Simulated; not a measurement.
# BAs: band gap under strain, part 2 of 2

Plane waves, PAW. Earlier steps stand in the parts before.

### Step 6. -5.0 % biaxial strain in x and y, z held: r2SCAN

input.yaml reads:

```yaml
crystal:
  lattice:
    - [0.0, 2.273470158, 2.3918676044]
    - [2.273470158, 0.0, 2.3918676044]
    - [2.273470158, 2.273470158, 0.0]
  atoms:
    - { symbol: B, position: [0.0, 0.0, 0.0] }
    - { symbol: As, position: [0.25, 0.25, 0.25] }
kpoints:
  mp_grid: { grid: [10, 10, 10] }
  band_path:
    path:
      - [0.0, 0.0, 0.0]
      - [-0.5, -0.5, 0.0]
      - [-0.375, -0.375, 0.25]
      - [-0.375, 0.0, 0.375]
      - [0.0, 0.0, 0.5]
      - [-0.5, -0.25, 0.25]
      - [0.0, 0.403646, 0.403646]
    npoints: 1
hamiltonian:
  xc: r2scan
scf:
  occupations: { method: fixed }
  n_extra_bands: 4
output:
  forces: true
  stress: true
  eigenvalues: true
  write_density: true
  write_potential: true
  elf: true
  volumetric_format: npy
```

Started as:

```bash
> dft run input.yaml --threads 4 --pin off --max-ram 3686MiB --backend cpu --events-out ev --progress --plain --runs-dir out
```

Standard output, shortened:

```text
Warning: RAYON_NUM_THREADS=4 ignored (pool sized by the plan → 4); use --threads N
scf.n_extra_bands = 4 over 9 filled bands (N_el = 18.0): the run solves 13 bands
[...]
Pseudopotentials: kind: paw
Pseudopotential: B, paw, valence charge 3, recommended cutoff 500 eV (meta_gga), B.paw
Pseudopotential: As, paw, valence charge 15, recommended cutoff 500 eV (meta_gga), As.paw
Functional definition: r2SCAN
[...]
Crystal: 2 atoms, lattice volume = 24.726 Å³
Basis set: ecut = 500 eV, 625 PW (Γ), exchange–correlation on 100×100×96 points (64 copies of the dense FFT grid, shifted against one another)
Bands: 13, of which v1, the nominal top of the filled ones, is band 9 counted from 1 (8 counted from 0)
Symmetry: 8 space group operations
Space group: I-4m2 (ITA 119), of the structure as read, at distance tolerance 2.9e-5 Å
k-points: 102 of 1000 (time reversal used)
[...]
SCF iter   1: F=—  HF=-5021.142972 eV  |F-HF|=—  |Δ(HF+E_count)|=         —  Δρ=5.75e-3  dr2=8.43e-3  dr2_τ=1.27e-1  ethr=1.77e-3  ⟨swp⟩=4.2  Hψ=6656  notcnv=0  defer=163
[...]
SCF iter   6: F=-5021.174460 eV  HF=-5021.174460 eV  |F-HF|=3.76e-9  |Δ(HF+E_count)|=   2.35e-8  Δρ=5.52e-6  dr2=2.64e-9  dr2_τ=1.45e-10  ethr=2.32e-10  ⟨swp⟩=6.8  Hψ=9206  notcnv=0
[...]
NSCF: frozen V_eff on 7 k-points
SCF converged after 6 iterations
Free energy (F): -5021.174460 eV
[...]
E sigma→0 (E₀):  -5021.174460 eV
Fermi energy:    12.872803 eV
[...]
--- Forces (eV/Å), atoms counted from 1 ---
  atom   1  B      0.00000000    -0.00000000     0.00000000
  atom   2  As     0.00000000    -0.00000000    -0.00000000
[...]
--- Stress (GPa, compression-positive) ---
       21.987779       0.000000       0.000000
       -0.000000      21.987779       0.000000
       -0.000000       0.000000       8.613399
  P = ⅓ Tr σ = 17.5297 GPa (175.297 kbar)
--- Band table (eV; the first three rows and the last of 102) ---
  k-point 0: bands = ["-24.1125", "-24.1028", "-24.1028", "-24.0692", "-24.0646", "-4.4513", "12.2850", "12.8728", "12.8728", "16.1370", "16.1370", "16.4954", "19.0821"]
[...]
```

Wall time 4.5 s (4 threads of an x86-64 CPU, shared host); peak memory 0.48 GiB.

The r2SCAN gap is 0.83 eV and indirect (Γ to (0.00, 0.40, 0.40)), with 3.26 eV as the least direct one.

Stress along x, y, z: 21.99, 21.99, 8.61 GPa (compression positive).

### Step 7. -5.0 % biaxial strain in x and y, z held: HSE06

Edit input.yaml of step 6 so:

```diff
@@ -9,3 +9,3 @@
 kpoints:
-  mp_grid: { grid: [10, 10, 10] }
+  mp_grid: { grid: [6, 6, 6] }
   band_path:
@@ -21,3 +21,3 @@
 hamiltonian:
-  xc: r2scan
+  xc: hse06
 scf:
@@ -29,5 +29 @@
   eigenvalues: true
-  write_density: true
-  write_potential: true
-  elf: true
-  volumetric_format: npy
```

Started as:

```bash
> dft run input.yaml --threads 4 --pin off --max-ram 3686MiB --backend cpu --events-out ev --progress --plain --runs-dir out
```

Standard output, shortened:

```text
Warning: output.stress: scf.convergence.dr2_threshold = 1e-7 eV (the SCF's general default) is looser than the 2e-10 eV advised for a printed stress (1e-10 eV for each atom of the cell: 2). What an SCF threshold leaves in a stress goes as its square root, and in the free energy as the [...]
Warning: output.stress: scf.exx.energy_threshold = 1e-6 eV is looser than the 2e-8 eV advised for a stress under a hybrid functional (1e-8 eV for each atom of the cell: 2). Every SCF of the exchange loop can meet its threshold on dr2 while the loop round them stops early: no threshold on [...]
Warning: RAYON_NUM_THREADS=4 ignored (pool sized by the plan → 4); use --threads N
scf.n_extra_bands = 4 over 9 filled bands (N_el = 18.0): the run solves 13 bands
[...]
[... 4 set-up lines as earlier in the session ...]
[...]
davidson cushion auto → on  (no smearing: the cushion is to keep the highest requested band from converging to the state above it; pin scf.eigensolver.cushion to override)
[...]
SCF iter   4: F=-5013.325270 eV  HF=-5013.325270 eV  |F-HF|=5.86e-10  |Δ(HF+E_count)|=   1.64e-8  Δρ=3.98e-6  dr2=3.13e-9  ethr=6.34e-11  ⟨swp⟩=3.0  Hψ=1123  notcnv=0
[...]
hybrid outer 2: dexx = +8.914e-7 eV, tail = 2.95e-8 eV, Δε = 2.56e-3 eV (about 1.05e-4 eV left of the loop's levels)
NSCF: frozen V_eff on 7 k-points
hybrid SCF converged: 2 outer / 9 inner (+3 warm-up), last move |dexx| = 8.91e-7 eV, tail = 2.95e-8 eV
Stability not checked: this state was not tested for a lower state beside it, because the functional holds exact exchange (a hybrid, or Hartree-Fock), whose exchange loop this test does not read (fock_operator; see scf.lower_state_search)
Free energy (F): -5013.325270 eV
Frozen-core exchange: fock
[...]
E sigma→0 (E₀):  -5013.325270 eV
Fermi energy:    12.561653 eV
[...]
--- Forces (eV/Å), atoms counted from 1 ---
  atom   1  B      0.00000000    -0.00000000     0.00000000
  atom   2  As     0.00000000    -0.00000000     0.00000000
[...]
--- Stress (GPa, compression-positive) ---
       20.900952      -0.000000       0.000000
       -0.000000      20.900952       0.000000
       -0.000000       0.000000       7.701993
  P = ⅓ Tr σ = 16.5013 GPa (165.013 kbar)
--- Band table (eV; the first three rows and the last of 30) ---
  k-point 0: bands = ["-27.0802", "-27.0702", "-27.0702", "-27.0393", "-27.0338", "-5.5760", "11.9761", "12.5617", "12.5617", "16.5296", "16.5296", "16.8617", "19.5531"]
[...]
```

Wall time 31 s (4 threads of an x86-64 CPU, shared host); peak memory 0.95 GiB.

HSE06 gives an indirect gap of 1.30 eV, from Γ to (0.00, 0.40, 0.40); the least direct gap is 3.97 eV.

### Step 8. -0.8 % equal strain in all directions: PBE

Space group F-43m (No. 216), cubic; a = 4.744 Å in the conventional setting, 13.34 Å³ an atom. B has 4 As at 2.05 Å; As has 4 B at 2.05 Å.

input.yaml reads:

```yaml
crystal:
  lattice:
    - [0.0, 2.3717759166, 2.3717759166]
    - [2.3717759166, 0.0, 2.3717759166]
    - [2.3717759166, 2.3717759166, 0.0]
  atoms:
    - { symbol: B, position: [0.0, 0.0, 0.0] }
    - { symbol: As, position: [0.25, 0.25, 0.25] }
kpoints:
  mp_grid: { grid: [10, 10, 10] }
  band_path:
    path:
      - [0.0, 0.0, 0.0]
      - [-0.5, -0.5, 0.0]
      - [-0.375, -0.375, 0.25]
      - [-0.375, 0.0, 0.375]
      - [0.0, 0.0, 0.5]
      - [-0.5, -0.25, 0.25]
      - [0.0, 0.398438, 0.398438]
    npoints: 1
hamiltonian:
  xc: pbe
scf:
  occupations: { method: fermi_dirac, width: 0.02 }
  n_extra_bands: 4
output:
  forces: true
  stress: true
  eigenvalues: true
```

Started as:

```bash
> dft run input.yaml --threads 4 --pin off --max-ram 3686MiB --backend cpu --events-out ev --progress --plain --runs-dir out
```

Standard output:

```text
Warning: RAYON_NUM_THREADS=4 ignored (pool sized by the plan → 4); use --threads N
scf.n_extra_bands = 4 over 9 filled bands (N_el = 18.0): the run solves 13 bands
[... 9 set-up lines as earlier in the session ...]
Crystal: 2 atoms, lattice volume = 26.684 Å³
Basis set: ecut = 420 eV, 531 PW (Γ), exchange–correlation on 48×48×48 points (8 copies of the dense FFT grid, shifted against one another)
Bands: 13, of which v1, the nominal top of the filled ones, is band 9 counted from 1 (8 counted from 0)
Symmetry: 24 space group operations
Space group: F-43m (ITA 216), of the structure as read, at distance tolerance 3.0e-5 Å
k-points: 47 of 1000 (time reversal used)
[... 8 set-up lines as earlier in the session ...]
SCF iter   1: F=—  HF=-5012.084775 eV  |F-HF|=—  |Δ(HF+E_count)|=         —  Δρ=8.80e-4  dr2=1.36e-4  ethr=1.77e-3  ⟨swp⟩=6.0  Hψ=3378  notcnv=0
preconditioner: auto → none  [insulator: Δε(μ)=1.164 eV  Ē_g=12.582 eV  σ=0.020 eV  W_gap=1.00  n_scr=8 (ndim 8)  ℏωp=20.3 eV  f_vac=0.000  D(μ)=0.00/eV (n_scr^D=0)  ε∞_Penn≈3.6]
SCF iter   2: F=—  HF=-5012.084901 eV  |F-HF|=—  |Δ(HF+E_count)|=   1.26e-4  Δρ=4.80e-4  dr2=3.71e-5  ethr=7.53e-7  ⟨swp⟩=2.9  Hψ=1642  notcnv=0
SCF iter   3: F=—  HF=-5012.084930 eV  |F-HF|=—  |Δ(HF+E_count)|=   2.85e-5  Δρ=2.53e-4  dr2=7.10e-6  ethr=2.06e-7  ⟨swp⟩=2.0  Hψ=1024  notcnv=0
SCF iter   4: F=—  HF=-5012.084951 eV  |F-HF|=—  |Δ(HF+E_count)|=   2.13e-5  Δρ=6.59e-5  dr2=8.13e-7  ethr=3.94e-8  ⟨swp⟩=2.0  Hψ=797  notcnv=0
SCF iter   5: F=—  HF=-5012.084953 eV  |F-HF|=—  |Δ(HF+E_count)|=   1.30e-6  Δρ=2.13e-5  dr2=1.05e-7  ethr=4.52e-9  ⟨swp⟩=2.0  Hψ=796  notcnv=0
SCF iter   6: F=-5012.084953 eV  HF=-5012.084953 eV  |F-HF|=7.19e-11  |Δ(HF+E_count)|=   4.36e-9  Δρ=1.21e-6  dr2=2.53e-10  ethr=5.56e-10  ⟨swp⟩=4.2  Hψ=2057  notcnv=0
SCF 1 converged in 6 iterations: F = -5012.084953 eV  dr2 = 2.53e-10
NSCF: frozen V_eff on 7 k-points
SCF converged after 6 iterations
Free energy (F): -5012.084953 eV
Harris-Foulkes:  -5012.084953 eV  (|F-HF|=7.19e-11)
Internal energy: -5012.084953 eV  (E = F + TS)
E sigma→0 (E₀):  -5012.084953 eV
Fermi energy:    12.040002 eV
--- Per-component energies (eV) ---
  E_band       = -205.164302
  E_kinetic    = 153.017514
  E_local      = -1675.371836  (includes V_loc(G=0)·N_el)
  E_nonlocal   = -657.750029
  E_hartree    = 933.051991
  E_xc         = -111.775145
  E_vxc        = -118.116383  (∫ρ·V_xc dr)
  E_paw        = -1915.313516  (= ΣΔE_a)
  E_vpaw       = 226.953040  (= ΣTr[D̂ρ^β])
  E_aug_tail   = 0.000008  (compensation charges beyond the density's cutoff)
  E_ewald      = -1737.943940
  E_smearing   = -0.000000  (= −TS)
  E_closure    = 0.000000  (closes the sum)
  Σ components = -5012.084953   (vs F -5012.084953, Δ=0.00e0)
--- Forces (eV/Å), atoms counted from 1 ---
  atom   1  B      0.00000000    -0.00000000    -0.00000000
  atom   2  As    -0.00000000    -0.00000000     0.00000000
  max |Σ_I F_I| component: 4.81e-16 eV/Å
--- Stress (GPa, compression-positive) ---
        5.907749      -0.000000      -0.000000
       -0.000000       5.907749       0.000000
       -0.000000       0.000000       5.907749
  P = ⅓ Tr σ = 5.9077 GPa (59.077 kbar)
--- Band table (eV; the first three rows and the last of 47) ---
  k-point 0: bands = ["-24.3740", "-24.3740", "-24.3740", "-24.3499", "-24.3499", "-4.1319", "11.4656", "11.4656", "11.4656", "14.7734", "14.7734", "14.7734", "16.4085"]
  k-point 1: bands = ["-24.3737", "-24.3732", "-24.3732", "-24.3498", "-24.3498", "-3.9644", "10.0579", "11.1570", "11.1570", "14.9610", "15.1800", "15.1800", "17.2402"]
  k-point 2: bands = ["-24.3728", "-24.3712", "-24.3712", "-24.3495", "-24.3495", "-3.4701", "7.6605", "10.5711", "10.5711", "14.7778", "15.9101", "15.9101", "18.8233"]
  k-point 46: bands = ["-24.3723", "-24.3642", "-24.3570", "-24.3533", "-24.3461", "0.3132", "3.2557", "5.9886", "6.2459", "16.0143", "16.3951", "19.4243", "19.5167"]
```

It took 1.4 s on 4 threads of an x86-64 CPU, shared host; peak memory 0.37 GiB.

The PBE gap is 1.16 eV and indirect (Γ to (0.00, 0.40, 0.40)), with 3.31 eV as the least direct one.

Near the gap, in eV above the top of the last filled band v; c is the band after it:

```
point    v−1      v     c   c+1
    Γ   0.00   0.00  3.31  3.31
    X  -4.16  -4.16  1.41  1.43
    U  -6.08  -3.56  2.04  5.61
    K  -6.08  -3.56  2.04  5.61
    L  -1.86  -1.86  2.81  4.82
    W  -5.61  -5.31  5.27  6.06
```

### Step 9. -0.8 % equal strain in all directions: r2SCAN

Edit input.yaml of step 8 so:

```diff
@@ -21,5 +21,5 @@
 hamiltonian:
-  xc: pbe
+  xc: r2scan
 scf:
-  occupations: { method: fermi_dirac, width: 0.02 }
+  occupations: { method: fixed }
   n_extra_bands: 4
```

Started as:

```bash
> dft run input.yaml --threads 4 --pin off --max-ram 3686MiB --backend cpu --events-out ev --progress --plain --runs-dir out
```

Standard output, shortened:

```text
Warning: RAYON_NUM_THREADS=4 ignored (pool sized by the plan → 4); use --threads N
scf.n_extra_bands = 4 over 9 filled bands (N_el = 18.0): the run solves 13 bands
[...]
[... 4 set-up lines as earlier in the session ...]
[...]
Crystal: 2 atoms, lattice volume = 26.684 Å³
Basis set: ecut = 500 eV, 645 PW (Γ), exchange–correlation on 100×100×100 points (64 copies of the dense FFT grid, shifted against one another)
Bands: 13, of which v1, the nominal top of the filled ones, is band 9 counted from 1 (8 counted from 0)
[... 2 set-up lines as earlier in the session ...]
k-points: 47 of 1000 (time reversal used)
[...]
SCF iter   1: F=—  HF=-5021.307819 eV  |F-HF|=—  |Δ(HF+E_count)|=         —  Δρ=5.89e-3  dr2=1.01e-2  dr2_τ=1.02e-1  ethr=1.77e-3  ⟨swp⟩=4.2  Hψ=3033  notcnv=0  defer=63
[...]
SCF iter   6: F=-5021.333811 eV  HF=-5021.333811 eV  |F-HF|=1.35e-9  |Δ(HF+E_count)|=   1.29e-8  Δρ=6.20e-6  dr2=8.16e-9  dr2_τ=3.08e-10  ethr=2.58e-10  ⟨swp⟩=3.9  Hψ=3141  notcnv=0
[...]
NSCF: frozen V_eff on 7 k-points
SCF converged after 6 iterations
Free energy (F): -5021.333811 eV
[...]
E sigma→0 (E₀):  -5021.333811 eV
Fermi energy:    11.380878 eV
[...]
--- Forces (eV/Å), atoms counted from 1 ---
  atom   1  B      0.00000000    -0.00000000    -0.00000000
  atom   2  As     0.00000000    -0.00000000     0.00000000
[...]
--- Stress (GPa, compression-positive) ---
        3.765383       0.000000       0.000000
       -0.000000       3.765383       0.000000
       -0.000000       0.000000       3.765383
  P = ⅓ Tr σ = 3.7654 GPa (37.654 kbar)
--- Band table (eV; the first three rows and the last of 47) ---
  k-point 0: bands = ["-25.2703", "-25.2703", "-25.2703", "-25.2394", "-25.2394", "-4.9860", "11.3809", "11.3809", "11.3809", "14.8470", "14.8470", "14.8470", "16.7818"]
[...]
```

It took 2.3 s on 4 threads of an x86-64 CPU, shared host; peak memory 0.45 GiB.

Gap with r2SCAN: 1.35 eV, valence top at Γ, conduction bottom at (0.00, 0.40, 0.40). Least direct gap: 3.47 eV.

Stress along x, y, z: 3.77, 3.77, 3.77 GPa (compression positive).

### Step 10. -0.8 % equal strain in all directions: HSE06

Edit input.yaml of step 9 so:

```diff
@@ -9,3 +9,3 @@
 kpoints:
-  mp_grid: { grid: [10, 10, 10] }
+  mp_grid: { grid: [6, 6, 6] }
   band_path:
@@ -21,3 +21,3 @@
 hamiltonian:
-  xc: r2scan
+  xc: hse06
 scf:
```

Started as:

```bash
> dft run input.yaml --threads 4 --pin off --max-ram 3686MiB --backend cpu --events-out ev --progress --plain --runs-dir out
```

Standard output, shortened:

```text
Warning: output.stress: scf.convergence.dr2_threshold = 1e-7 eV (the SCF's general default) is looser than the 2e-10 eV advised for a printed stress (1e-10 eV for each atom of the cell: 2). What an SCF threshold leaves in a stress goes as its square root, and in the free energy as the [...]
Warning: output.stress: scf.exx.energy_threshold = 1e-6 eV is looser than the 2e-8 eV advised for a stress under a hybrid functional (1e-8 eV for each atom of the cell: 2). Every SCF of the exchange loop can meet its threshold on dr2 while the loop round them stops early: no threshold on [...]
Warning: RAYON_NUM_THREADS=4 ignored (pool sized by the plan → 4); use --threads N
scf.n_extra_bands = 4 over 9 filled bands (N_el = 18.0): the run solves 13 bands
[...]
[... 4 set-up lines as earlier in the session ...]
[...]
davidson cushion auto → on  (no smearing: the cushion is to keep the highest requested band from converging to the state above it; pin scf.eigensolver.cushion to override)
[...]
SCF iter   4: F=-5013.471718 eV  HF=-5013.471718 eV  |F-HF|=8.55e-10  |Δ(HF+E_count)|=   7.23e-9  Δρ=4.49e-6  dr2=3.11e-9  ethr=7.08e-11  ⟨swp⟩=3.0  Hψ=583  notcnv=0
[...]
hybrid outer 2: dexx = +8.633e-7 eV, tail = 2.97e-8 eV, Δε = 2.77e-3 eV (about 1.16e-4 eV left of the loop's levels)
NSCF: frozen V_eff on 7 k-points
hybrid SCF converged: 2 outer / 10 inner (+2 warm-up), last move |dexx| = 8.63e-7 eV, tail = 2.97e-8 eV
Stability not checked: this state was not tested for a lower state beside it, because the functional holds exact exchange (a hybrid, or Hartree-Fock), whose exchange loop this test does not read (fock_operator; see scf.lower_state_search)
Free energy (F): -5013.471718 eV
Frozen-core exchange: fock
[...]
E sigma→0 (E₀):  -5013.471718 eV
Fermi energy:    11.082558 eV
[...]
--- Forces (eV/Å), atoms counted from 1 ---
  atom   1  B      0.00000000     0.00000000     0.00000000
  atom   2  As     0.00000000    -0.00000000     0.00000000
[...]
--- Stress (GPa, compression-positive) ---
        2.718677      -0.000000      -0.000000
       -0.000000       2.718677       0.000000
       -0.000000       0.000000       2.718677
  P = ⅓ Tr σ = 2.7187 GPa (27.187 kbar)
--- Band table (eV; the first three rows and the last of 16) ---
  k-point 0: bands = ["-28.2443", "-28.2443", "-28.2443", "-28.2150", "-28.2150", "-6.0762", "11.0826", "11.0826", "11.0826", "15.2289", "15.2289", "15.2289", "17.2408"]
[...]
```

Wall time 28 s (4 threads of an x86-64 CPU, shared host); peak memory 0.93 GiB.

HSE06 gives an indirect gap of 1.81 eV, from Γ to (0.00, 0.40, 0.40); the least direct gap is 4.15 eV.

### Step 11. What strain did

This closing draws on all 2 parts.

Least gap in eV (negative: overlap):

```
                                                     state   PBE  r2SCAN  HSE06
+5.8 % biaxial strain in the (111) plane, free along [111]  1.00    1.17   1.65
                  -5.0 % biaxial strain in x and y, z held  0.67    0.83   1.30
                     -0.8 % equal strain in all directions  1.16    1.35   1.81
```

In words: Where both were run, the HSE06 gap lies +0.63 to +0.65 eV from PBE's, each on its own k points. In PBE the gap is least under -5.0 % biaxial strain in x and y, z held (0.67 eV) and largest under -0.8 % equal strain in all directions (1.16 eV).
